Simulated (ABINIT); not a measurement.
# AlCl (P6_3mc) in ABINIT: settings compared

One crystal, AlCl, is run at these levels: LDA, PW91; tasks: single point.

Everything below comes from runs of ABINIT 10.8.3 (patched build). Logs are shortened: lines on timing, memory, paths and dates and some standing lists are left out, and cuts for length are marked. The log counts tension as positive stress, the text compression.

### 1 The crystal as given

Symmetry: P6_3mc, No. 186, hexagonal system. Conventional cell: a = 3.980 Å, b = 3.980 Å, c = 6.529 Å, α = 90.00°, β = 90.00°, γ = 120.00°. Al (site symmetry 3m) is surrounded by 4 Cl at 2.42 to 2.51 Å. Cl (site symmetry 3m) has 4 Al at 2.42 to 2.51 Å as nearest neighbours.

The cell was built by a generator and needn't be a form met in nature.

### 2 Single point, LDA

run.abi reads:

```
# Pseudopotentials
pp_dirpath "./"
pseudos "Al.upf, Cl.upf"

# Structure
acell 3*1.0
rprim
     7.5208926386     0.0000000000     0.0000000000
    -3.7604463099     6.5132840738     0.0000000000
     0.0000000000     0.0000000000    12.3372275402
ntypat 2
znucl 13 17
natom 4
typat 1 1 2 2
xred
     0.3333333300     0.6666666700     0.0000000000
     0.6666666700     0.3333333300     0.5000000000
     0.3333333300     0.6666666700     0.3849999900
     0.6666666700     0.3333333300     0.8849999900

# Plane-wave basis
ecut 24.0

# k points
kptopt 1
ngkpt 6 6 3
nshiftk 1
shiftk 0.0 0.0 0.0

# Exchange and correlation
ixc 7

# Bands and occupations
nband 14
occopt 3
tsmear 0.05 eV

# SCF cycle
nstep 100
tolvrs 1.0e-10

# Output
iomode 3
prtwf 0
prtden 0
prteig 0
prtebands 0
```

Potentials or basis: PseudoDojo NC SR LDA v0.4 stringent.

Command:

```bash
$ abinit run.abi > log 2>&1
```

run.abo:

```text
.Version 10.8.3 of ABINIT
 Symmetries : space group P6_3 m c (#186); Bravais hP (primitive hexag.)
================================================================================
 Values of the parameters that define the memory need of the present run
     intxc =       0    ionmov =       0      iscf =       7    lmnmax =       6
     lnmax =       6     mgfft =      60  mpssoang =       3    mqgrid =    3001
     natom =       4  nloc_mem =       1    nspden =       1   nspinor =       1
    nsppol =       1      nsym =      12    n1xccc =    2501    ntypat =       2
    occopt =       3   xclevel =       1
       mpw =        3420          nfft =       77760          nkpt =          14
================================================================================
================================================================================

--------------------------------------------------------------------------------
------------- Echo of variables that govern the present computation ------------
--------------------------------------------------------------------------------
 -outvars: echo values of preprocessed input variables --------
            acell      1.0000000000E+00  1.0000000000E+00  1.0000000000E+00 Bohr
              amu      2.69815390E+01  3.54527000E+01
             ecut      2.40000000E+01 Hartree
              ixc           7
         kptrlatt        6    0    0      0    6    0      0    0    3
          kptrlen      3.70116826E+01
            natom           4
            nband          14
            ngfft          36      36      60
             nkpt          14
            nstep         100
             nsym          12
           ntypat           2
           occopt           3
           prtden           0
        prtebands           0
           prteig           0
            prtwf           0
            rprim      7.5208926386E+00  0.0000000000E+00  0.0000000000E+00
                      -3.7604463099E+00  6.5132840738E+00  0.0000000000E+00
                       0.0000000000E+00  0.0000000000E+00  1.2337227540E+01
          spgroup         186
           tolvrs      1.00000000E-10
           tsmear      1.83746611E-03 Hartree
            typat      1  1  2  2
           xangst      3.3161777503E-09  2.2977876651E+00  0.0000000000E+00
                       1.9899424953E+00  1.1488938326E+00  3.2642898278E+00
                       3.3161777503E-09  2.2977876651E+00  2.5135031021E+00
                       1.9899424953E+00  1.1488938326E+00  5.7777929299E+00
            xcart      6.2666677330E-09  4.3421893825E+00  0.0000000000E+00
                       3.7604463224E+00  2.1710946913E+00  6.1686137701E+00
                       6.2666677330E-09  4.3421893825E+00  4.7498324796E+00
                       3.7604463224E+00  2.1710946913E+00  1.0918446250E+01
             xred      3.3333333333E-01  6.6666666667E-01  0.0000000000E+00
                       6.6666666667E-01  3.3333333333E-01  5.0000000000E-01
                       3.3333333333E-01  6.6666666667E-01  3.8499999000E-01
                       6.6666666667E-01  3.3333333333E-01  8.8499999000E-01
            znucl       13.00000   17.00000

================================================================================

 chkinp: Checking input parameters for consistency.

================================================================================
== DATASET  1 ==================================================================

--- !DatasetInfo
iteration_state: {dtset: 1, }
dimensions: {natom: 4, nkpt: 14, mband: 14, nsppol: 1, nspinor: 1, nspden: 1, mpw: 3420, }
cutoff_energies: {ecut:  24.0, pawecutdg:  -1.0, }
electrons: {nelect:   2.00000000E+01, charge:   0.00000000E+00, occopt:   3.00000000E+00, tsmear:   1.83746611E-03, }
meta: {optdriver: 0, ionmov: 0, optcell: 0, iscf: 7, paral_kgb: 0, }
...

 Exchange-correlation functional for the present dataset will be:
  LDA: Perdew-Wang 92 LSD fit to Ceperley-Alder data - ixc=7
  J.P.Perdew and Y.Wang, PRB 45, 13244 (1992)

 Real(R)+Recip(G) space primitive vectors, cartesian coordinates (Bohr,Bohr^-1):
 R(1)=  7.5208926  0.0000000  0.0000000  G(1)=  0.1329629  0.0767662  0.0000000
 R(2)= -3.7604463  6.5132841  0.0000000  G(2)=  0.0000000  0.1535324  0.0000000
 R(3)=  0.0000000  0.0000000 12.3372275  G(3)=  0.0000000  0.0000000  0.0810555
 Unit cell volume ucvol=  6.0434785E+02 bohr^3
 Angles (23,13,12)=  9.00000000E+01  9.00000000E+01  1.20000000E+02 degrees

 getcut: wavevector=  0.0000  0.0000  0.0000  ngfft=  36  36  60
         ecut(hartree)=     24.000   => boxcut(ratio)=   2.17051

--- Pseudopotential description ------------------------------------------------
- pspini: atom type   1  psp file is ./Al.upf
12 -1012 2 -1 1854                            pspcod,pspxc,lmax,lloc,mmax
     nproj     2     2     2

- pspini: atom type   2  psp file is ./Cl.upf
12 -1012 2 -1 1016                            pspcod,pspxc,lmax,lloc,mmax
     nproj     2     2     2

   3.78378659E+02                                ecore*ucvol(ha*bohr**3)
--------------------------------------------------------------------------------

================================================================================

--- !BeginCycle
iteration_state: {dtset: 1, }
solver: {iscf: 7, nstep: 100, nline: 4, wfoptalg: 0, }
tolerances: {tolvrs: 1.00E-10, }
...

     iter   Etot(hartree)      deltaE(h)  residm     vres2
 ETOT  1  -37.447950169575    -3.745E+01 1.994E-02 2.165E+01
 ETOT  2  -37.470975612545    -2.303E-02 5.800E-03 5.158E+00
 ETOT  3  -37.472592599274    -1.617E-03 1.779E-03 8.277E-02
 ETOT  4  -37.472604810786    -1.221E-05 1.122E-03 4.020E-03
 ETOT  5  -37.472605485573    -6.748E-07 4.392E-04 2.044E-04
 ETOT  6  -37.472605527371    -4.180E-08 2.097E-04 1.034E-05
 ETOT  7  -37.472605529632    -2.261E-09 3.191E-04 4.932E-07
 ETOT  8  -37.472605529697    -6.476E-11 1.612E-04 1.062E-08
 ETOT  9  -37.472605529699    -2.437E-12 1.839E-04 2.170E-10
 ETOT 10  -37.472605529699     2.913E-13 3.275E-04 7.699E-12

 At SCF step   10       vres2   =  7.70E-12 < tolvrs=  1.00E-10 =>converged.

 Cartesian components of stress tensor (hartree/bohr^3)
  sigma(1 1)= -5.48404775E-04  sigma(3 2)=  0.00000000E+00
  sigma(2 2)= -5.48404773E-04  sigma(3 1)=  0.00000000E+00
  sigma(3 3)= -4.00752310E-04  sigma(2 1)= -7.03675260E-13

--- !ResultsGS
iteration_state: {dtset: 1, }
comment   : Summary of ground state results
lattice_vectors:
- [  7.5208926,   0.0000000,   0.0000000, ]
- [ -3.7604463,   6.5132841,   0.0000000, ]
- [  0.0000000,   0.0000000,  12.3372275, ]
lattice_lengths: [   7.52089,    7.52089,   12.33723, ]
lattice_angles: [ 90.000,  90.000, 120.000, ] # degrees, (23, 13, 12)
lattice_volume:   6.0434785E+02
convergence: {deltae:  2.913E-13, res2:  7.699E-12, residm:  3.275E-04, diffor: null, }
etotal    :  -3.74726055E+01
entropy   :   0.00000000E+00
fermie    :   2.09351661E-01
cartesian_stress_tensor: # hartree/bohr^3
- [ -5.48404775E-04,  -7.03675260E-13,   0.00000000E+00, ]
- [ -7.03675260E-13,  -5.48404773E-04,   0.00000000E+00, ]
- [  0.00000000E+00,   0.00000000E+00,  -4.00752310E-04, ]
pressure_GPa:   1.4687E+01
xred      :
- [  3.3333E-01,   6.6667E-01,   0.0000E+00, Al]
- [  6.6667E-01,   3.3333E-01,   5.0000E-01, Al]
- [  3.3333E-01,   6.6667E-01,   3.8500E-01, Cl]
- [  6.6667E-01,   3.3333E-01,   8.8500E-01, Cl]
cartesian_forces: # hartree/bohr
- [  4.58268194E-27,  -1.85206886E-26,   4.09012586E-03, ]
- [ -4.58268194E-27,  -2.64581265E-27,   4.09012586E-03, ]
- [  1.37480458E-26,   1.85206886E-26,  -4.09012586E-03, ]
- [ -1.37480458E-26,   2.64581267E-27,  -4.09012586E-03, ]
force_length_stats: {min:   4.09012586E-03, max:   4.09012586E-03, mean:   4.09012586E-03, }
...

 Integrated electronic density in atomic spheres:
 ------------------------------------------------
 Atom  Sphere_radius  Integrated_density
    1        2.00000          0.93206277
    2        2.00000          0.93206277
    3        2.00000          5.07771073
    4        2.00000          5.07771073
================================================================================

 ----iterations are completed or convergence reached----

 Mean square residual over all n,k,spin=   24.989E-07; max=  32.746E-05
 reduced coordinates (array xred) for    4 atoms
       0.333333333333      0.666666666667      0.000000000000
       0.666666666667      0.333333333333      0.500000000000
       0.333333333333      0.666666666667      0.384999990000
       0.666666666667      0.333333333333      0.884999990000
 rms dE/dt=  2.9134E-02; max dE/dt=  5.0461E-02; dE/dt below (all hartree)
    1       0.000000000000      0.000000000000     -0.050460792363
    2       0.000000000000      0.000000000000     -0.050460792363
    3      -0.000000000000     -0.000000000000      0.050460834343
    4       0.000000000000     -0.000000000000      0.050460834343

 cartesian coordinates (angstrom) at end:
    1      0.00000000331618     2.29778766510276     0.00000000000000
    2      1.98994249530571     1.14889383255138     3.26428982778483
    3      0.00000000331618     2.29778766510276     2.51350310210852
    4      1.98994249530571     1.14889383255138     5.77779292989335

 cartesian forces (hartree/bohr) at end:
    1      0.00000000000000    -0.00000000000000     0.00409012585596
    2     -0.00000000000000    -0.00000000000000     0.00409012585596
    3      0.00000000000000     0.00000000000000    -0.00409012585596
    4     -0.00000000000000     0.00000000000000    -0.00409012585596
 frms,max,avg= 2.3614353E-03 4.0901259E-03   0.000E+00  0.000E+00 -1.701E-09 h/b

 cartesian forces (eV/Angstrom) at end:
    1      0.00000000000000    -0.00000000000000     0.21032272789452
    2     -0.00000000000000    -0.00000000000000     0.21032272789452
    3      0.00000000000000     0.00000000000000    -0.21032272789452
    4     -0.00000000000000     0.00000000000000    -0.21032272789452
 frms,max,avg= 1.2142988E-01 2.1032273E-01   0.000E+00  0.000E+00 -8.749E-08 e/A
 length scales=  1.000000000000  1.000000000000  1.000000000000 bohr
              =  0.529177210544  0.529177210544  0.529177210544 angstroms
 Fermi (or HOMO) energy (hartree) =   0.20935   Average Vxc (hartree)=  -0.33340
 Eigenvalues (hartree) for nkpt=  14  k points:
 kpt#   1, nband= 14, wtk=  0.00926, kpt=  0.0000  0.0000  0.0000 (reduced coord)
  -0.49165   -0.47668   -0.12722   -0.04646   -0.04646   -0.03470   -0.03470   -0.02779
   0.06611    0.13085    0.27555    0.27555    0.28486    0.30609
      occupation numbers for kpt#   1
   2.00000    2.00000    2.00000    2.00000    2.00000    2.00000    2.00000    2.00000
   2.00000    2.00000    0.00000    0.00000    0.00000    0.00000
 prteigrs : prtvol=0 or 1, do not print more k-points.

--- !EnergyTerms
iteration_state     : {dtset: 1, }
comment             : Components of total free energy in Hartree
kinetic             :  1.29803137271880E+01
hartree             :  6.76274183078673E+00
xc                  : -1.11281040583192E+01
Ewald energy        : -2.80852725981369E+01
psp_core            :  6.26094156286647E-01
local_psp           : -2.42037006593415E+01
non_local_psp       :  5.57550452711521E+00
internal            : -3.74724230744209E+01
'-kT*entropy'       : -1.82455277947058E-04
total_energy        : -3.74726055296989E+01
total_energy_eV     : -1.01968154271192E+03
band_energy         : -2.15449948430322E+00
...

 Cartesian components of stress tensor (hartree/bohr^3)
  sigma(1 1)= -5.48404775E-04  sigma(3 2)=  0.00000000E+00
  sigma(2 2)= -5.48404773E-04  sigma(3 1)=  0.00000000E+00
  sigma(3 3)= -4.00752310E-04  sigma(2 1)= -7.03675260E-13

-Cartesian components of stress tensor (GPa)         [Pressure=  1.4687E+01 GPa]
- sigma(1 1)= -1.61346255E+01  sigma(3 2)=  0.00000000E+00
- sigma(2 2)= -1.61346255E+01  sigma(3 1)=  0.00000000E+00
- sigma(3 3)= -1.17905400E+01  sigma(2 1)= -2.07028409E-08

== END DATASET(S) ==============================================================
================================================================================

 -outvars: echo values of variables after computation  --------
            acell      1.0000000000E+00  1.0000000000E+00  1.0000000000E+00 Bohr
           etotal     -3.7472605530E+01
            fcart      4.5826819385E-27 -1.8520688592E-26  4.0901258560E-03
                      -4.5826819385E-27 -2.6458126484E-27  4.0901258560E-03
                       1.3748045816E-26  1.8520688565E-26 -4.0901258560E-03
                      -1.3748045816E-26  2.6458126749E-27 -4.0901258560E-03
            rprim      7.5208926386E+00  0.0000000000E+00  0.0000000000E+00
                      -3.7604463099E+00  6.5132840738E+00  0.0000000000E+00
                       0.0000000000E+00  0.0000000000E+00  1.2337227540E+01
           strten     -5.4840477454E-04 -5.4840477299E-04 -4.0075231021E-04
                       0.0000000000E+00  0.0000000000E+00 -7.0367525988E-13
           xangst      3.3161777503E-09  2.2977876651E+00  0.0000000000E+00
                       1.9899424953E+00  1.1488938326E+00  3.2642898278E+00
                       3.3161777503E-09  2.2977876651E+00  2.5135031021E+00
                       1.9899424953E+00  1.1488938326E+00  5.7777929299E+00
             xred      3.3333333333E-01  6.6666666667E-01  0.0000000000E+00
                       6.6666666667E-01  3.3333333333E-01  5.0000000000E-01
                       3.3333333333E-01  6.6666666667E-01  3.8499999000E-01
                       6.6666666667E-01  3.3333333333E-01  8.8499999000E-01
 Calculation completed.
```

Run time: 24 s. Hardware: 1 thread of Arm Neoverse V1, shared host; peak memory 0.08 GiB.

What came out:

* Free energy: -1019.6815 eV
* Pressure: 14.7 GPa
* Largest force: 0.210 eV/Å
* Band gap on the k mesh: 0.12 eV, direct
* Valence electrons inside the program's atomic spheres: Al 0.93; Cl 5.08

Forces on the atoms (eV/Å):
```
Al   0.000  0.000  0.210
Al   0.000  0.000  0.210
Cl   0.000  0.000 -0.210
Cl   0.000  0.000 -0.210
```

Stress tensor (GPa, compression positive):
```
16.13  0.00  0.00
 0.00 16.13  0.00
 0.00  0.00 11.79
```

Levels at points of the mesh, in eV from the valence-band top:
| k point | band 6 | band 7 | band 8 | band 9 | band 10 | band 11 | band 12 | band 13 | band 14 |
| --- | --- | --- | --- | --- | --- | --- | --- | --- | --- |
| (0.00, 0.00, 0.00) | -6.58 | -6.58 | -6.39 | -3.84 | -2.08 | 1.86 | 1.86 | 2.11 | 2.69 |
| (0.50, 0.00, 0.00) | -7.44 | -7.04 | -6.91 | -1.26 | -1.00 | 0.15 | 1.28 | 2.41 | 2.78 |

Caveat: the cutoff is short for stress, so the pressure is rough; an odd mesh through Γ misses points on the zone boundary, where band edges often lie.

### 3 Single point, PW91

run.abi, as its differences from that of step 2:

```diff
@@ -21,3 +21,3 @@
 # Plane-wave basis
-ecut 24.0
+ecut 29.0
 
@@ -30,3 +30,3 @@
 # Exchange and correlation
-ixc 7
+ixc -109134
 
@@ -35,3 +35,3 @@
 occopt 3
-tsmear 0.05 eV
+tsmear 0.00183747
 
@@ -44,4 +44,9 @@
 prtwf 0
-prtden 0
 prteig 0
 prtebands 0
+enunit 1
+prtden 1
+prtvha 1
+prtvclmb 1
+prtpot 1
+prtelf 1
```

Potentials or basis: PseudoDojo NC SR PBE v0.4 stringent.

Command:

```bash
$ abinit run.abi > log 2>&1
```

run.abo:

```text
.Version 10.8.3 of ABINIT
 Symmetries : space group P6_3 m c (#186); Bravais hP (primitive hexag.)
================================================================================
 Values of the parameters that define the memory need of the present run
     intxc =       0    ionmov =       0      iscf =       7    lmnmax =       6
     lnmax =       6     mgfft =      60  mpssoang =       3    mqgrid =    3001
     natom =       4  nloc_mem =       1    nspden =       1   nspinor =       1
    nsppol =       1      nsym =      12    n1xccc =    2501    ntypat =       2
    occopt =       3   xclevel =       2
       mpw =        4545          nfft =       96000          nkpt =          14
================================================================================
================================================================================

--------------------------------------------------------------------------------
------------- Echo of variables that govern the present computation ------------
--------------------------------------------------------------------------------
 -outvars: echo values of preprocessed input variables --------
            acell      1.0000000000E+00  1.0000000000E+00  1.0000000000E+00 Bohr
              amu      2.69815390E+01  3.54527000E+01
             ecut      2.90000000E+01 Hartree
           enunit           1
              ixc     -109134
         kptrlatt        6    0    0      0    6    0      0    0    3
          kptrlen      3.70116826E+01
            natom           4
            nband          14
[... 208 lines left out ...]
total_energy_eV     : -1.01821464379202E+03
band_energy         : -2.26675113242060E+00
...

 Cartesian components of stress tensor (hartree/bohr^3)
  sigma(1 1)= -6.84038700E-04  sigma(3 2)=  0.00000000E+00
  sigma(2 2)= -6.84038697E-04  sigma(3 1)=  0.00000000E+00
  sigma(3 3)= -5.35233414E-04  sigma(2 1)= -1.10059492E-12

-Cartesian components of stress tensor (GPa)         [Pressure=  1.8666E+01 GPa]
- sigma(1 1)= -2.01251134E+01  sigma(3 2)=  0.00000000E+00
- sigma(2 2)= -2.01251133E+01  sigma(3 1)=  0.00000000E+00
- sigma(3 3)= -1.57471107E+01  sigma(2 1)= -3.23806204E-08

== END DATASET(S) ==============================================================
================================================================================

 -outvars: echo values of variables after computation  --------
            acell      1.0000000000E+00  1.0000000000E+00  1.0000000000E+00 Bohr
           etotal     -3.7418697989E+01
            fcart      2.2913409693E-27 -3.9687189858E-27  4.4945602187E-03
                       2.2913409693E-27  3.8364283494E-26  4.4945602187E-03
                      -1.6039386785E-26 -2.5135220200E-26 -4.4945602187E-03
                       1.1456704846E-26 -9.2603443091E-27 -4.4945602187E-03
            rprim      7.5208926386E+00  0.0000000000E+00  0.0000000000E+00
                      -3.7604463099E+00  6.5132840738E+00  0.0000000000E+00
                       0.0000000000E+00  0.0000000000E+00  1.2337227540E+01
           strten     -6.8403869993E-04 -6.8403869750E-04 -5.3523341386E-04
                       0.0000000000E+00  0.0000000000E+00 -1.1005949168E-12
           xangst      3.3161775435E-09  2.2977876651E+00  0.0000000000E+00
                       1.9899424953E+00  1.1488938326E+00  3.2642898278E+00
                       3.3161775435E-09  2.2977876651E+00  2.5135031021E+00
                       1.9899424953E+00  1.1488938326E+00  5.7777929299E+00
             xred      3.3333333333E-01  6.6666666667E-01  0.0000000000E+00
                       6.6666666667E-01  3.3333333333E-01  5.0000000000E-01
                       3.3333333333E-01  6.6666666667E-01  3.8499999000E-01
                       6.6666666667E-01  3.3333333333E-01  8.8499999000E-01
 Calculation completed.
```

It took 30 s on 1 thread of AMD EPYC 7R43 (Zen 3), shared host; peak memory 0.09 GiB.

Results:

```
Free energy                                           : -1018.2146 eV
Pressure                                              : 18.7 GPa
Largest force                                         : 0.231 eV/Å
Band gap on the k mesh                                : 0.15 eV, direct
Valence electrons inside the program's atomic spheres : Al 0.92; Cl 5.11
```

Forces on the atoms (eV/Å):
```
Al   0.000  0.000  0.231
Al   0.000  0.000  0.231
Cl   0.000  0.000 -0.231
Cl   0.000  0.000 -0.231
```

Caveat: this build's PW91 may differ from other programs'; so large a pressure means that the cell lies far from this level's equilibrium, or that cutoff or potentials fall short; the potentials were made for another functional, which shifts forces and pressure; an odd mesh through Γ misses points on the zone boundary, where band edges often lie.
